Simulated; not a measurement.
The elements of this relaxed trial crystal are hidden behind letters.

```
lattice vectors (Å)
   4.6927    0.0000    0.0000
  -2.3463    4.0640    0.0000
   0.0000    0.0000   15.3959
fractional positions
X 0.3333 0.6667 0.4998
Z 0.3333 0.6667 0.9999
Z 0.6667 0.3333 0.2506
Z 0.6667 0.3333 0.7497
Q 0.3333 0.6667 0.1876
Q 0.3333 0.6667 0.6869
Q 0.6667 0.3333 0.4384
Q 0.6667 0.3333 0.9372
```

Method: DFT PBE, scalar-relativistic, plane waves, PAW. Plane waves to 420 eV, a 12×12×4 mesh through Γ for the 8-atom cell and 0.10 eV Gaussian smearing; no spin polarisation.

```
Space group                                : P3m1 (No. 156)
Conventional cell                          : a = 4.693 Å, c = 15.396 Å
Volume per atom                            : 36.70 Å³
Density                                    : 6.93 g/cm³
Energy over the elements                   : −0.24 eV/atom
Gap on the 12×12×4 mesh of the 8-atom cell : 0 eV (the bands meet within 0.015 eV)
```

Energies are uncorrected and count from the elements' standard states at the same level.

Q: X is a d-block element of period 5, Z is a d-block element of period 6 and Q is a p-block element of period 5. Which elements are they?

A: X = Cd, Z = Hg, Q = Te, so the formula is CdHg3Te4. Density times volume gives a mean mass of 6.93 × 36.70/1.6605 = 153.2 u per atom, and this set has 153.1 u. Cd is surrounded by 4 Te at 2.87–2.88 Å; Hg on its first site has 4 Te at 2.88–2.89 Å; Te on its first site is surrounded by 4 Hg at 2.88–2.89 Å; 5 more sites not described. Other sets within the hints have nearly the same mass, so mass alone doesn't settle it; this one was computed.

Spin–orbit coupling, which can matter for Hg and Te, is left out. A structure relaxed within its symmetry needn't be a true minimum.

Wall-clock times with 8 atoms in the input, where recorded: PBE single point, 46 s; PBE cell relaxation (2 runs), 5 to 19 min each. They ran on one thread of Intel Xeon at 2.5 GHz (Skylake/Cascade Lake). Launch command: `dft run input.yaml --threads 1 --pin off --max-ram 2560MiB --backend cpu --events-out ev --progress --plain --runs-dir out`. This isn't a like-for-like benchmark. The hosts were shared with other jobs. The program was a development build.
